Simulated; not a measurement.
Level of theory: DFT PBE, scalar-relativistic, plane waves, PAW. Cutoff 420 eV, Γ-centred meshes of about 0.25 Å⁻¹ or finer for metals and 0.3 Å⁻¹ for insulators (2π included), Gaussian smearing. No spin polarisation.

Relaxed structures of PC₅, with energies over the first row. Coordination counts C atoms around P (those within 1.25 times the shortest such distance or 1.15 times the sum of covalent radii, 1.27 where that leaves under three).

```json
{"#": "1", "form": "R-3m", "sites": "P 6c; C 6c, 6c, 6c, 6c, 6c", "V (Å³/atom)": "9.1", "coordination": "P 3", "ΔE (meV/atom)": "0"}
{"#": "2", "form": "P31m", "sites": "P 1a; C 2b, 3c", "V (Å³/atom)": "13.2", "coordination": "P 3", "ΔE (meV/atom)": "28"}
```

A further structure, relaxed alike:

```cif
data_structure
_symmetry_space_group_name_H-M 'P-31m'
_symmetry_Int_Tables_number 162
_cell_length_a 4.5254
_cell_length_b 4.5254
_cell_length_c 7.9083
_cell_angle_alpha 90.000
_cell_angle_beta 90.000
_cell_angle_gamma 120.000
_cell_volume 140.26
loop_
_atom_site_label
_atom_site_type_symbol
_atom_site_symmetry_multiplicity
_atom_site_Wyckoff_symbol
_atom_site_fract_x
_atom_site_fract_y
_atom_site_fract_z
_atom_site_occupancy
P1 P 2 e 0.00000 0.00000 0.35047 1
C1 C 4 h 0.66667 0.33333 0.27720 1
C2 C 6 k 0.63246 0.63246 0.28234 1
```

Problem. Place it among the others.

Solution. It is the lowest, 35 meV/atom below row 1, with space group P-31m (No. 162) and 11.7 Å³/atom. Counting C atoms around P, this cell and row 1 both have P 3. This cell holds P–P pairs (shortest 2.36 Å) and C–C nets (shortest 1.44 Å); row 1 holds C–C nets (shortest 1.53 Å). Around P lie 3 C at 1.75 Å and 1 P at 2.36 Å; C on a site of symmetry 3 has 3 C at 1.44 Å; around C on a site of symmetry m lie 2 C at 1.44 Å and 1 P at 1.75 Å.

Even the lowest cell shown lies +0.34 eV/atom against the elements' standard structures at this level. The k mesh leaves some 4 meV/atom of noise in the energy of each metallic cell. No dispersion correction is applied, so the spacing and binding between layers, chains or molecules are poorly described (P-31m, R-3m, P31m), and this can change margins and order among such cells. In P31m an odd number of electrons in the primitive cell allows no gap without spin; a larger cell or a magnetic state could open one. Trial moments fell under 0.15 μB along the way in P-31m and P31m; another start might hold them. With atoms moved at random, the further cell came back. Row 1 and row 2 had no clear such test and can be saddle points. Some candidate types were left out of the draw beforehand, so a known form may be missing.

Wall time of the runs, where recorded: PBE single point (4 runs, 6 to 12 atoms), 18 to 26 s each on one thread; PBE cell relaxation (3 runs, 6 to 12 atoms), 55 s to 5.4 min each on one thread; PBE phonon run, 11 min on 3 threads. They ran on Arm Neoverse V1. Launch command of the longest: `dft run input.yaml --threads 3 --pin off --max-ram 7680MiB --backend cpu --events-out ev --progress --plain --runs-dir out`. The times give a sense of scale, and aren't a controlled comparison. The hosts were shared, and the program was a development build.
